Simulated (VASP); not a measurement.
# 2H-WSe2 monolayer and its bilayer, part 2 of 8

Aim: relax 2H-WSe2 monolayer, place its levels against the vacuum, then find how two sheets stack and bind.

VASP 6.6.1, plane waves and PAW; the level of theory is named at each step.

So far. Step 2 (Relaxing the monolayer): The run ended after 5 ionic steps, 0.013 eV below its first step, once forces and stress met EDIFFG = -0.015. Step 3 (A second relaxation): The start already met the threshold, so nothing moved.

## 4. Potential and states of the slab

Level of this step: PBE with D3(BJ), no spin polarisation; plane waves and PAW (W, Se) (VASP).

A static run writes the electrostatic potential without exchange and correlation (LVHAR), which is flat in the vacuum and gives the level to count from. The dipole correction cancels the field that unlike faces would set up across the vacuum.

Contents of INCAR:

```
SYSTEM = WSe2
PREC = Normal
ENCUT = 350
EDIFF = 1E-06
NELM = 120
ISMEAR = 0
SIGMA = 0.03
LREAL = .FALSE.
ALGO = Fast
GGA = PE
IVDW = 12
NBANDS = 15
LASPH = .TRUE.
LORBIT = 11
LWAVE = .FALSE.
LCHARG = .TRUE.
IDIPOL = 3
LDIPOL = .TRUE.
DIPOL = 0.5 0.5 0.5
LVHAR = .TRUE.
LVACPOTAV = .TRUE.
NEDOS = 1500
LELF = .TRUE.
```

Contents of POSCAR:

```
WSe2
1.0
    3.2786754165      0.0000000000      0.0000000000
   -1.6393377083      2.8394162015      0.0000000000
    0.0000000000      0.0000000000     22.0000000000
W Se
1 2
Direct
    0.3333333333      0.6666666667      0.5000000000
    0.6666666667      0.3333333333      0.4233974758
    0.6666666667      0.3333333333      0.5766025242
```

Contents of KPOINTS:

```
Automatic mesh
0
Gamma
12 12 1
0 0 0
```

Contents of KPOINTS_OPT:

```
Line mode
14
Line-mode
Reciprocal
  0.00000000   0.00000000   0.00000000 GAMMA
  0.50000000   0.00000000   0.00000000 M

  0.50000000   0.00000000   0.00000000 M
  0.33333333   0.33333333   0.00000000 K

  0.33333333   0.33333333   0.00000000 K
  0.00000000   0.00000000   0.00000000 GAMMA
```

PAW data sets: W and Se (PBE family, release 64).

The run is started by

```
mpirun -np 4 vasp_std
```

Output:

```text
[banner, memory and clock lines left out]
running    4 mpi-ranks, on    1 nodes
 distrk:  each k-point on    4 cores,    1 groups
 distr:  one band on    1 cores,    4 groups

 POSCAR found type information on POSCAR W Se
 POSCAR found :  2 types and       3 ions
 LDA part: xc-table for (Slater+PW92), standard interpolation
|                                                                             |
|           W    W    AA    RRRRR   N    N  II  N    N   GGGG   !!!           |
|           W    W   A  A   R    R  NN   N  II  NN   N  G    G  !!!           |
|           W    W  A    A  R    R  N N  N  II  N N  N  G       !!!           |
|           W WW W  AAAAAA  RRRRR   N  N N  II  N  N N  G  GGG   !            |
|           WW  WW  A    A  R   R   N   NN  II  N   NN  G    G                |
|           W    W  A    A  R    R  N    N  II  N    N   GGGG   !!!           |
|                                                                             |
|     The number of bands has been changed from the values supplied in        |
|     The orbitals not found in the WAVECAR file will be initialized with     |
|     random numbers, which is usually adequate. For correlated               |
|     calculations, however, you should redo the groundstate calculation.     |
|     I found NBANDS = 15. Now, NBANDS = 16.                                  |
|                                                                             |

 POSCAR, INCAR and KPOINTS ok, starting setup
 FFT: planning ... GRIDC
 FFT: planning ... GRID_SOFT
 FFT: planning ... GRID
 WAVECAR not read
 entering main loop
       N       E                     dE             d eps       ncg     rms          rms(c)
DAV:   1     0.102205008110E+03    0.10221E+03   -0.49362E+03   608   0.606E+02
DAV:   2    -0.111487285677E+02   -0.11335E+03   -0.10431E+03   872   0.145E+02
DAV:   3    -0.224976186885E+02   -0.11349E+02   -0.11239E+02   872   0.549E+01
DAV:   4    -0.226941366337E+02   -0.19652E+00   -0.19588E+00   720   0.877E+00
DAV:   5    -0.226976944134E+02   -0.35578E-02   -0.35571E-02   864   0.104E+00    0.224E+01
RMM:   6    -0.218788920470E+02    0.81880E+00   -0.18206E+00   680   0.668E+00    0.816E+00
RMM:   7    -0.216968656666E+02    0.18203E+00   -0.54325E-01   683   0.427E+00    0.562E+00
RMM:   8    -0.216640232962E+02    0.32842E-01   -0.29216E-01   730   0.296E+00    0.949E-01
RMM:   9    -0.216604796401E+02    0.35437E-02   -0.33889E-02   718   0.161E+00    0.120E+00
RMM:  10    -0.216604502506E+02    0.29389E-04   -0.74017E-03   746   0.374E-01    0.963E-01
RMM:  11    -0.216601756768E+02    0.27457E-03   -0.19875E-03   766   0.233E-01    0.482E-01
RMM:  12    -0.216600269504E+02    0.14873E-03   -0.51656E-04   766   0.117E-01    0.221E-01
RMM:  13    -0.216601202688E+02   -0.93318E-04   -0.17199E-04   781   0.611E-02    0.725E-02
RMM:  14    -0.216605207196E+02   -0.40045E-03   -0.14002E-04   770   0.539E-02    0.787E-02
RMM:  15    -0.216605928439E+02   -0.72124E-04   -0.28733E-05   791   0.229E-02    0.783E-02
RMM:  16    -0.216607034887E+02   -0.11064E-03   -0.12844E-05   734   0.151E-02    0.259E-02
RMM:  17    -0.216607414018E+02   -0.37913E-04   -0.34150E-06   630   0.832E-03    0.167E-02
RMM:  18    -0.216607706321E+02   -0.29230E-04   -0.19335E-06   626   0.518E-03    0.351E-03
RMM:  19    -0.216607723246E+02   -0.16925E-05   -0.36641E-07   487   0.250E-03    0.273E-03
RMM:  20    -0.216607741312E+02   -0.18066E-05   -0.11826E-07   432   0.168E-03    0.418E-03
RMM:  21    -0.216607745530E+02   -0.42182E-06   -0.31381E-08   318   0.115E-03
|                                                                             |
|           W    W    AA    RRRRR   N    N  II  N    N   GGGG   !!!           |
|           W    W   A  A   R    R  NN   N  II  NN   N  G    G  !!!           |
|           W    W  A    A  R    R  N N  N  II  N N  N  G       !!!           |
|           W WW W  AAAAAA  RRRRR   N  N N  II  N  N N  G  GGG   !            |
|           WW  WW  A    A  R   R   N   NN  II  N   NN  G    G                |
|           W    W  A    A  R    R  N    N  II  N    N   GGGG   !!!           |
|                                                                             |
|     Did not find any points to average over, which means that no vacuum     |
|     field-free region was found. Please increase the size of  your cell     |
|     in the dimension of the dipole correction to obtain accurate            |
|     workfunction values.                                                    |
|                                                                             |

   1 F= -.22677603E+02 E0= -.22677603E+02  d E =-.234425E-11
 Start KPOINTS_OPT (optional k-point list driver)
k-point batch [1-19\42]
       N       E                     dE             ncg
DAV:   1    -0.260389003021E+03   -0.61906E+04      616
DAV:   2    -0.228596619590E+04   -0.20256E+04      904
DAV:   3    -0.248948035395E+04   -0.20351E+03      840
DAV:   4    -0.249305074542E+04   -0.35704E+01      696
DAV:   5    -0.249312108020E+04   -0.70335E-01      800
DAV:   6    -0.249312357232E+04   -0.24921E-02      784
DAV:   7    -0.249312368289E+04   -0.11056E-03      872
DAV:   8    -0.249312368537E+04   -0.24794E-05      672
DAV:   9    -0.249312368554E+04   -0.17205E-06      592
[...]
k-point batch [39-42\42]
       N       E                     dE             ncg
DAV:   1     0.702802006385E+04   -0.17550E+03      128
DAV:   2     0.666996160655E+04   -0.35806E+03      176
DAV:   3     0.662433557776E+04   -0.45626E+02      176
DAV:   4     0.662325574820E+04   -0.10798E+01      160
DAV:   5     0.662323397005E+04   -0.21778E-01      160
DAV:   6     0.662323321261E+04   -0.75744E-03      144
DAV:   7     0.662323319351E+04   -0.19103E-04      192
DAV:   8     0.662323319237E+04   -0.11311E-05      120
DAV:   9     0.662323319230E+04   -0.74653E-07      136
```

Wall time 19 s (4 MPI ranks of AMD EPYC 7R43, shared host); peak memory 0.47 GiB; 73 s of CPU time.

Parts of OUTCAR (step 4):

```text
The static configuration has the point symmetry D_3h.

 Found     19 irreducible k-points:

   k-points           NKPTS =     19   k-points in BZ     NKDIM =     19   number of bands    NBANDS=     16

   NELECT =      18.0000    total number of electrons

 E-fermi :  -1.9424

 k-point     1 :       0.0000    0.0000    0.0000
  band No.  band energies     occupation
    ...
      5      -4.3621      2.00000
      6      -4.3392      2.00000
      7      -3.2247      2.00000
      8      -3.2247      2.00000
      9      -2.5216      2.00000
     10       0.9490      0.00000
     11       0.9490      0.00000
     12       1.1003      0.00000
     13       1.1003      0.00000
     14       2.2084      0.00000
    ...

 k-point     2 :       0.0833   -0.0000    0.0000
  band No.  band energies     occupation
    ...
      5      -4.5545      2.00000
      6      -4.2587      2.00000
      7      -3.4045      2.00000
      8      -3.2127      2.00000
      9      -2.5437      2.00000
     10       0.6286      0.00000
     11       0.6976      0.00000
     12       0.9617      0.00000
     13       1.1276      0.00000
     14       2.5139      0.00000
    ...

 Edisp (eV)   -1.01683

  Total       0.00022     0.00022    -0.09779    -0.00000     0.00000     0.00000
  in kB       0.00171     0.00171    -0.76501    -0.00000     0.00000     0.00000
  external pressure =       -0.25 kB  Pullay stress =        0.00 kB

 POSITION                                       TOTAL-FORCE (eV/Angst)
 -----------------------------------------------------------------------------------
     -0.00000      1.89294     11.00000        -0.000000      0.000000      0.000000
      1.63934      0.94647      9.31474        -0.000000      0.000000      0.008614
      1.63934      0.94647     12.68526         0.000000     -0.000000     -0.008614
 -----------------------------------------------------------------------------------
    total drift:                                0.000001     -0.000001      0.000000

  FREE ENERGIE OF THE ION-ELECTRON SYSTEM (eV)
  ---------------------------------------------------
  free  energy   TOTEN  =       -22.6776034557 eV

  energy  without entropy=      -22.6776034557  energy(sigma->0) =      -22.67760346

 vacuum level on the upper side and lower side of the slab         2.989         2.989

[... 11 parts as in an earlier step ...]

[... 3 further parts left out ...]
```

Numbers from this step:

* Fermi energy: -1.942 eV
* least gap on mesh and path: 1.640 eV
* least direct gap on mesh and path: 1.682 eV
* vacuum levels: 2.989, 2.989 eV
* ionisation potentials of the upper and lower face: 5.060, 5.060 eV
* electron affinities of the upper and lower face: 3.421, 3.421 eV

Electronic bands along the path, in eV, zero at the valence-band top; v1 is the highest filled band, c1 the lowest empty one:

```csv
point,v4,v3,v2,v1,c1,c2,c3,c4
Γ,-2.27,-1.15,-1.15,-0.45,3.02,3.02,3.17,3.17
0.46 of the way,-2.12,-1.62,-1.60,-0.90,1.89,2.49,2.71,3.90
M,-2.96,-2.21,-1.02,-0.84,2.47,2.79,3.74,4.41
0.46 of the way,-3.25,-2.54,-2.20,-0.40,2.28,3.04,3.40,4.31
K,-3.74,-3.35,-2.40,0.00,1.68,2.75,3.52,5.02
0.46 of the way,-3.31,-2.13,-1.40,-0.77,1.64,2.53,2.66,4.30
Γ,-2.27,-1.15,-1.15,-0.45,3.02,3.02,3.17,3.17
```

Of the projections kept (W, Se), the largest for each band there; the rest of the weight can lie on other orbitals:

| point | v4 | v3 | v2 | v1 | c1 | c2 | c3 | c4 |
| --- | --- | --- | --- | --- | --- | --- | --- | --- |
| Γ | Se 0.88 | W 0.64 | W 0.64 | W 0.82 | Se 0.57 | Se 0.57 | Se 0.64 | Se 0.64 |
| M | W 0.57 | Se 0.68 | W 0.73 | Se 0.81 | W 0.97 | W 0.91 | W 0.58 | W 0.57 |
| K | Se 0.59 | Se 0.80 | Se 0.59 | W 0.83 | W 0.95 | W 0.72 | W 0.79 | W 0.70 |
| Γ | Se 0.88 | W 0.64 | W 0.64 | W 0.82 | Se 0.57 | Se 0.57 | Se 0.64 | Se 0.64 |

Zero at the Fermi level. Planar average of the electrostatic potential against height:

height (Å), planar average of the electrostatic potential (eV) and a bar from the least value:
```
      0.0        4.9 ##############################
      0.5        4.9 ##############################
      1.0        4.9 ##############################
      1.5        4.9 ##############################
      2.0        4.9 ##############################
      2.5        4.9 ##############################
      3.0        4.9 ##############################
      3.5        4.9 ##############################
      4.0        4.9 ##############################
      4.5        4.9 ##############################
      5.0        4.9 ##############################
      5.5        4.9 ##############################
      6.0        4.9 ##############################
      6.5        4.9 ##############################
      7.0        4.9 ##############################
      7.5        4.7 ##############################
      8.0        3.9 ############################
      8.5        0.0 ####################
      9.0       -9.1 ###
      9.5      -10.5 
     10.0       -6.4 ########
     10.5       -6.7 #######
     11.0       -9.0 ###
     11.5       -6.7 #######
     12.0       -6.4 ########
     12.5      -10.5 
     13.0       -9.1 ###
     13.5        0.0 ####################
     14.0        3.9 ############################
     14.5        4.7 ##############################
     15.0        4.9 ##############################
     15.5        4.9 ##############################
     16.0        4.9 ##############################
     16.5        4.9 ##############################
     17.0        4.9 ##############################
     17.5        4.9 ##############################
     18.0        4.9 ##############################
     18.5        4.9 ##############################
     19.0        4.9 ##############################
     19.5        4.9 ##############################
     20.0        4.9 ##############################
     20.5        4.9 ##############################
     21.0        4.9 ##############################
     21.5        4.9 ##############################
```

Density of states in the PAW spheres, an atom over height of the layer and energy from the Fermi level.

Ten even steps from '_' (0.00 states/eV) to '@' (1.66 states/eV), each cell a mean:
```
______
______
__::__
::@@::
::**::
::--::
==%%==
--++--
::==::
::==::
--++--
..::..
--**--
..::..
::--::
::==::
..--..
......
______
______
______
______
```
Columns: height of the layer (Å) from 9.3 to 12.7; rows upwards: energy from the Fermi level (eV) from -7.9 to 0.5.

ELF in the ca plane at fractional y = 0.333, with atoms of Se within 0.2 Å of it. It is the smooth field of the valence electrons, not physical close to the nuclei.

Values, 5 rows by 16 columns, each cell a mean:
```
0.00 0.00 0.00 0.02 0.04 0.45 0.85 0.80 0.48 0.47 0.79 0.86 0.46 0.04 0.01 0.00
0.00 0.00 0.00 0.01 0.11 0.63 0.91 0.61 0.48 0.47 0.61 0.91 0.65 0.11 0.03 0.00
0.00 0.00 0.00 0.00 0.06 0.45 0.85 0.79 0.48 0.46 0.79 0.85 0.47 0.06 0.01 0.00
0.00 0.00 0.00 0.00 0.02 0.07 0.31 0.46 0.26 0.25 0.46 0.32 0.07 0.00 0.00 0.00
0.00 0.00 0.02 0.01 0.00 0.06 0.29 0.44 0.25 0.24 0.44 0.30 0.06 0.00 0.00 0.00
```
Columns run along c (16.0 Å, from fractional 0.10 to 0.83 of the cell), rows up along a (3.3 Å). Atoms in or near the plane, at fractional coordinates: Se at (0.42, 0.67), Se at (0.58, 0.67).

Valence density in the ca plane at fractional y = 0.333, with atoms of Se within 0.2 Å of it. It is the smooth field of the valence electrons, not physical close to the nuclei.

Ten even steps from '0' (0.00 e/Å³) to '9' (0.85 e/Å³), each cell a mean:
```
00000000000000000247886433468875200000000000
00000000000000001489788422489788410000000000
00000000000000001595058522485059510000000000
00000000000000001497378422487379510000000000
00000000000000000368897433479886310000000000
00000000000000000134654333345653100000000000
00000000000000000011233344333221000000000000
00000000000000000001222344322210000000000000
00000000000000000013343333334331000000000000
```
Columns run along c (16.0 Å, from fractional 0.10 to 0.83 of the cell), rows up along a (3.3 Å). Atoms in or near the plane, at fractional coordinates: Se at (0.42, 0.67), Se at (0.58, 0.67).

The map of layer states is cut here 0.5 eV above the Fermi level, so it leaves out the states above that.

The vacuum level lies 5.06 eV above the highest filled level at the upper face; both faces agree, as the slab has next to no dipole.

The program found no field-free point at its default tolerance, but its printed level agrees with the flat part of the planar average.

## 5. The slab in a field, field -0.1

A field across the slab, with the atoms held, gives the electronic response: the dipole changes linearly with the field, and the energy has a linear term from the slab's own dipole and a quadratic one from its polarisability.

INCAR: that of step 4 with these lines changed.

```diff
@@ -15,3 +15,4 @@
 LWAVE = .FALSE.
-LCHARG = .TRUE.
+LCHARG = .FALSE.
+KPAR = 4
 IDIPOL = 3
@@ -19,5 +20,2 @@
 DIPOL = 0.5 0.5 0.5
-LVHAR = .TRUE.
-LVACPOTAV = .TRUE.
-NEDOS = 1500
-LELF = .TRUE.
+EFIELD = -0.1
```

POSCAR is that of step 4.

KPOINTS is that of step 4.

The run is started by

```
mpirun -np 4 vasp_std
```

Output:

```text
[... set-up lines as in an earlier step ...]
 entering main loop
       N       E                     dE             d eps       ncg     rms          rms(c)
DAV:   1     0.103590337892E+03    0.10359E+03   -0.49761E+03   578   0.644E+02
DAV:   2    -0.117540166336E+02   -0.11534E+03   -0.10775E+03   932   0.148E+02
DAV:   3    -0.225236230057E+02   -0.10770E+02   -0.10690E+02   801   0.551E+01
DAV:   4    -0.227055794561E+02   -0.18196E+00   -0.18128E+00   731   0.874E+00
DAV:   5    -0.227093827122E+02   -0.38033E-02   -0.38020E-02   759   0.112E+00    0.224E+01
RMM:   6    -0.218773598509E+02    0.83202E+00   -0.19057E+00   627   0.725E+00    0.810E+00
RMM:   7    -0.216938362946E+02    0.18352E+00   -0.58353E-01   618   0.468E+00    0.565E+00
RMM:   8    -0.216652107730E+02    0.28626E-01   -0.32008E-01   664   0.325E+00    0.105E+00
RMM:   9    -0.216617954822E+02    0.34153E-02   -0.37909E-02   664   0.179E+00    0.118E+00
RMM:  10    -0.216617067336E+02    0.88749E-04   -0.93504E-03   695   0.430E-01    0.101E+00
RMM:  11    -0.216615111555E+02    0.19558E-03   -0.26118E-03   715   0.272E-01    0.478E-01
RMM:  12    -0.216614555842E+02    0.55571E-04   -0.62414E-04   714   0.132E-01    0.248E-01
RMM:  13    -0.216615365352E+02   -0.80951E-04   -0.20433E-04   742   0.637E-02    0.101E-01
RMM:  14    -0.216619208854E+02   -0.38435E-03   -0.11655E-04   704   0.537E-02    0.579E-02
RMM:  15    -0.216620365411E+02   -0.11566E-03   -0.37002E-05   723   0.268E-02    0.759E-02
RMM:  16    -0.216621323708E+02   -0.95830E-04   -0.15667E-05   674   0.161E-02    0.405E-02
RMM:  17    -0.216621766842E+02   -0.44313E-04   -0.42865E-06   575   0.850E-03    0.191E-02
RMM:  18    -0.216622079317E+02   -0.31248E-04   -0.19268E-06   552   0.565E-03    0.234E-03
RMM:  19    -0.216622135451E+02   -0.56134E-05   -0.64536E-07   501   0.330E-03    0.244E-03
RMM:  20    -0.216622149446E+02   -0.13995E-05   -0.10604E-07   305   0.162E-03    0.210E-03
RMM:  21    -0.216622158723E+02   -0.92766E-06   -0.76417E-08   340   0.152E-03
   1 F= -.22679045E+02 E0= -.22679045E+02  d E =-.592678E-17
```

Elapsed: 12 s, on 4 MPI ranks; peak memory 0.64 GiB.

OUTCAR, selected parts (step 5):

```text
   NELECT =      18.0000    total number of electrons

 dipolmoment           0.000000      0.000000     -0.028795 electrons x Angstroem

 E-fermi :  -1.9038

 k-point     1 :       0.0000    0.0000    0.0000
  band No.  band energies     occupation
    ...
      5      -4.3626      2.00000
      6      -4.3398      2.00000
      7      -3.2251      2.00000
      8      -3.2251      2.00000
      9      -2.5220      2.00000
     10       0.9483      0.00000
     11       0.9483      0.00000
     12       1.1001      0.00000
     13       1.1001      0.00000
     14       2.1214      0.00000
    ...

 Edisp (eV)   -1.01683

  Total       0.00125     0.00125    -0.09957    -0.00000     0.00000    -0.00000
  in kB       0.00978     0.00978    -0.77888    -0.00000     0.00000    -0.00000
  external pressure =       -0.25 kB  Pullay stress =        0.00 kB

 POSITION                                       TOTAL-FORCE (eV/Angst)
 -----------------------------------------------------------------------------------
     -0.00000      1.89294     11.00000        -0.000000     -0.000000     -0.008567
      1.63934      0.94647      9.31474        -0.000000      0.000000      0.012778
      1.63934      0.94647     12.68526         0.000000     -0.000000     -0.004211
 -----------------------------------------------------------------------------------
    total drift:                                0.000001     -0.000001      0.000255

  FREE ENERGIE OF THE ION-ELECTRON SYSTEM (eV)
  ---------------------------------------------------
  free  energy   TOTEN  =       -22.6790447750 eV

  energy  without entropy=      -22.6790447750  energy(sigma->0) =      -22.67904478

 vacuum level on the upper side and lower side of the slab         3.609         2.075

[... 8 parts as in an earlier step ...]

[... 9 further parts left out ...]
```

This step gave:

- Fermi energy: -1.904 eV
- dipole moment: 0, 0, -0.02880 e·Å
- gap on the k-mesh: 1.644 eV

VASP counts the dipole in electrons times Å, so a positive number points the physical dipole along −c. A positive EFIELD is likewise a physical field along −c.

Energy at zero smearing: -22.67904 eV.

(Part 2 of 8 ends here.)

[Lines on the potential files, build, host, timing and source positions are cut from VASP's logs without a mark.]

[Logs are printed without paths, hosts, clocks, repeated set-up lines and the standing remarks that a program may print on its own settings, such as how far it seeks lower states.]

[Hosts, paths, dates, database ids (printed as entryN), source tags and the programs' standing remarks are cut or masked in the printed files.]

[Runs that stopped without an error message from VASP are left out.]

[In band tables of VASP the shares of atoms and orbitals are scaled to a sum of 1 inside the atoms' spheres.]
